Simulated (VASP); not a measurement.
# ZnS: density of states

ZnS, F-43m (no. 216), 2 atoms in the cell. R2SCAN; PAW potentials Zn, S (PBE set).

What the run is for: density of states.

## Input

INCAR:
```
  ALGO = Normal
  EDIFF = 1E-6
  EFERMI = MIDGAP
  ENCUT = 550
  GGA_COMPAT = False
  ISMEAR = -5
  KPAR = 2
  LASPH = True
  LCHARG = False
  LMIXTAU = True
  LORBIT = 11
  LREAL = False
  LWAVE = False
  METAGGA = R2SCAN
  NBANDS = 25
  NEDOS = 4001
  NELM = 120
  PREC = Accurate
```

KPOINTS:
```
Automatic mesh
0
Gamma
  21 21 21
  0 0 0
```

POSCAR:
```
ZnS
1.0
    0.0000000000      2.7020000000      2.7020000000
    2.7020000000      0.0000000000      2.7020000000
    2.7020000000      2.7020000000      0.0000000000
Zn S
1 1
Direct
    0.7500000000      0.7500000000      0.7500000000
    0.0000000000      0.0000000000      0.0000000000
```

Commands:
```
cat potpaw_PBE.64/Zn/POTCAR potpaw_PBE.64/S/POTCAR > POTCAR
mpirun -np 2 vasp_std > vasp.out
```

## Result

- Gap on the mesh (eV): 2.676
- Fermi level (eV): 3.168

VASP 6.6.1 took 425 s on 2 cores (Intel Xeon Platinum 8488C (Sapphire Rapids)), a shared host.
